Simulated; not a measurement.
# Bands of BN

```xyz
2
Lattice="0.0000 1.8124 1.8124 1.8124 0.0000 1.8124 1.8124 1.8124 0.0000" Properties=species:S:1:pos:R:3 pbc="T T T"
B     0.0000    0.0000    0.0000
N     0.9062    0.9062    0.9062
```

Atoms are numbered in the order listed.

The cell was built from the zincblende type and relaxed in the same program, and has space group F-43m; it needn't be a known or the stable phase.

These are results of DFT, r2SCAN, all-electron LAPW, scalar-relativistic, not measurements.

Settings: a Γ-centred 16×16×16 k mesh, Fermi–Dirac smearing of 0.03 eV, basis error target 0.25 meV/atom, no spin polarisation.

Points in fractions of the reciprocal vectors of this cell: Γ (0, 0, 0), X (-0.5, -0.5, 0), U (-0.375, -0.375, 0.25), K (-0.375, 0, 0.375), L (0, 0, 0.5), W (-0.5, -0.25, 0.25). The path joins them by straight lines in the order Γ–X–U–K–Γ–L–W–X; legs that retrace an earlier one aren't tabulated. Energies are in eV from the top of the valence band.

(1) Is there a gap, and where are the band edges?

(2) List the levels between -14 and 8 eV at the symmetry points.

Answers

(1) 4.98 eV, indirect from Γ to X (-0.5, -0.5, 0).

(2) 
Γ: 0.00 (×3)
X: -9.26, -5.05 (×2), 4.98
U: -8.46, -7.83, -4.20, 7.49
K: -8.46, -7.83, -4.20, 7.49
L: -11.00, -2.00 (×2)
W: -7.93, -7.14, -6.62

Time and hardware: the run behind this (2 atoms in its input) took 22 s (wall time) on one thread (processor not recorded). The command was `dft run input.yaml --threads 1 --pin off --max-ram 2048MiB --backend cpu --events-out ev --progress --plain --runs-dir out`. The program was a development build.
